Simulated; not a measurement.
# Relaxing gallium (hcp)

These are results of DFT, LDA (PW92), plane waves (420 eV) with PAW, scalar-relativistic, not measurements. (PAW data from PBE, frozen cores regenerated.)

k-point mesh 12×12×7, Fermi-Dirac smearing 0.1 eV, no spin polarisation. Cell and atoms relax.

Starting structure:

```xyz
2
Lattice="3.0261 0.0000 0.0000 -1.5131 2.6207 0.0000 0.0000 0.0000 4.9417" Properties=species:S:1:pos:R:3 pbc="T T T"
Ga    0.0000    1.7471    1.2354
Ga    1.5131    0.8736    3.7062
```

Q: What cell does the relaxation end in?

A: P6_3/mmc with a = 2.934 Å, c = 4.632 Å (c/a = 1.579); 17.26 Å³ per atom against 19.59 at the start (-11.9 %).

Q: How much energy does the relaxation gain?

A: 51.8 meV per atom.

Path of the relaxation (the plane waves are chosen anew near the end, which can shift the energy a little):

| step | E − E(final) (meV/atom) | V (Å³/atom) | P (GPa) | max force (eV/Å) |
| --- | --- | --- | --- | --- |
| 0 | 51.75 | 19.595 | -6.00 | 0.000 |
| 1 | 0.50 | 17.262 | -0.06 | 0.000 |
| 2 | -0.15 | 17.222 | 0.09 | 0.000 |
| 3 | -0.26 | 17.255 | 0.03 | 0.000 |
| 4 | -0.41 | 17.260 | -0.02 | 0.000 |
| 5 | 0.00 | 17.260 | -0.02 | 0.000 |

Time and hardware: the run behind this (2 atoms in its input) took 9.3 s on 2 threads of Intel Xeon Platinum 8375C (Ice Lake). Command: `dft run input.yaml --threads 2 --pin off --max-ram 5120MiB --backend cpu --events-out ev --progress --plain --runs-dir out`. The host was shared, so the time is rough. The program was a development build.
